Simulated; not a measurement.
## Polymorphs of Sb3As

Method: DFT PBE, scalar-relativistic, plane waves, PAW. Settings: cutoff 420 eV, Γ-centred meshes spaced at most about 0.3 Å⁻¹, and about 0.25 Å⁻¹ or finer for metals (2π included), Gaussian smearing. No spin polarisation.

Energies over the elements count from the elements' standard structures at the same level, with no fitted energy shifts.

These are static total energies at zero pressure. Larger cells and other orderings weren't all tried, so the list isn't exhaustive. For metals, differences of a few meV/atom aren't resolved. These runs have no spin–orbit coupling, which can matter for Sb. The reference form of As is held partly by dispersion forces, which this level lacks.

Invented guesses were relaxed alike, and ends that match in structure were merged. ΔE counts from the first row. Coordination counts Sb atoms around As (those within 1.25 times the shortest such distance or 1.15 times the sum of covalent radii; a plus sign parts nearer from farther groups; the shortest distance is added where it is long for a bond). The ends were matched against large subsets of the Crystallography Open Database and the Materials Project, so a missing match doesn't prove that a structure is unreported.

| # | reached from | type and space group | atoms | Å³/atom | coordination | ΔE (meV/atom) | gap on mesh (eV) | in databases |
| --- | --- | --- | --- | --- | --- | --- | --- | --- |
| 1 | MgPb3 type (P-6m2) | P-6m2 (No. 187) | 4 | 27.7 | As 6 | 0 | 0.00 | no match |
| 2 | HgPb3 type (P4/mmm) | P4/mmm (No. 123) | 4 | 25.2 | As 8+2 from 3.1 Å | 89 | 0.00 | no match |
| 3 | Na3As type (P6_3/mmc) | P6_3/mmc (No. 194) | 8 | 27.3 | As 5+6 | 104 | 0.00 | no match |
| 4 | anti-BiF3 (D0_3) type (Fm-3m) | BiF3 (D0_3), Fm-3m (No. 225) | 4 | 25.2 | As 8+6 from 3.2 Å | 113 | 0.00 | no match |
| 5 | Fe3Cu type (Cmmm) | Cmmm (No. 65) | 4 | 25.3 | As 4+4 | 119 | 0.00 | no match |
| 6 | Fe3Pt type (P4/mmm) | P4/mmm (No. 123) | 4 | 25.3 | As 8+4 from 3.2 Å | 119 | 0.00 | no match |
| 7 | TiAl3 (D0_22) type (I4/mmm) | TiAl3 (D0_22), I4/mmm (No. 139) | 4 | 25.7 | As 4+8 from 3.1 Å | 176 | 0.00 | no match |
| 8 | random cell | P6/mmm (No. 191) | 4 | 26.4 | As 12 from 3.5 Å | 198 | 0.00 | no match |
| 9 | Cu3Au (L1_2) type (Pm-3m) | Cu3Au (L1_2), Pm-3m (No. 221) | 4 | 25.5 | As 12 from 3.3 Å | 204 | 0.00 | no match |

The lowest: Space group P-6m2 (No. 187), hexagonal, a = 4.027 Å, c = 7.881 Å. Sb on a site of symmetry 3m has 3 As at 2.98 Å and 3 Sb at 3.12 Å; around Sb on a site of symmetry -6m2 lie 6 Sb at 3.12 Å, 2 As at 3.94 Å and 6 Sb at 4.03 Å; As is surrounded by 6 Sb at 2.98 Å and 2 Sb at 3.94 Å. Its energy over the elements is +0.19 eV/atom. A positive value: parting into the elements would lower its energy. An observed structure of this formula, if there is one, may be missing.

```
CELL_PARAMETERS angstrom
4.02735 0.00000 0.00000
-2.01368 3.48779 0.00000
0.00000 0.00000 7.88087
ATOMIC_POSITIONS crystal
Sb 0.33333 0.66667 0.73582
Sb 0.00000 0.00000 0.00000
Sb 0.33333 0.66667 0.26418
As 0.00000 0.00000 0.50000
```

The second: Space group P4/mmm (No. 123), tetragonal, a = 3.660 Å, c = 7.512 Å. Sb on a site of symmetry 4mm is surrounded by 4 As at 3.09 Å, 5 Sb at 3.31–3.37 Å and 4 Sb at 3.66 Å; Sb on a site of symmetry 4/mmm has 8 Sb at 3.31 Å, 4 Sb at 3.66 Å and 2 As at 3.76 Å; As has 8 Sb at 3.09 Å, 4 As at 3.66 Å and 2 Sb at 3.76 Å. Counting Sb atoms around As, the first has As 6 and the second has As 8+2 from 3.1 Å. Cells relaxed within their symmetry can be saddle points.

```yaml
crystal:
  lattice:
    - [3.65979, 0.00000, 0.00000]
    - [0.00000, 3.65979, 0.00000]
    - [0.00000, 0.00000, 7.51155]
  atoms:
    - { symbol: Sb, position: [0.50000, 0.50000, 0.22456] }
    - { symbol: Sb, position: [0.50000, 0.50000, 0.77544] }
    - { symbol: Sb, position: [0.00000, 0.00000, 0.50000] }
    - { symbol: As, position: [0.00000, 0.00000, 0.00000] }
```

Some types were kept out of the candidates beforehand, so the set may lack a known form.
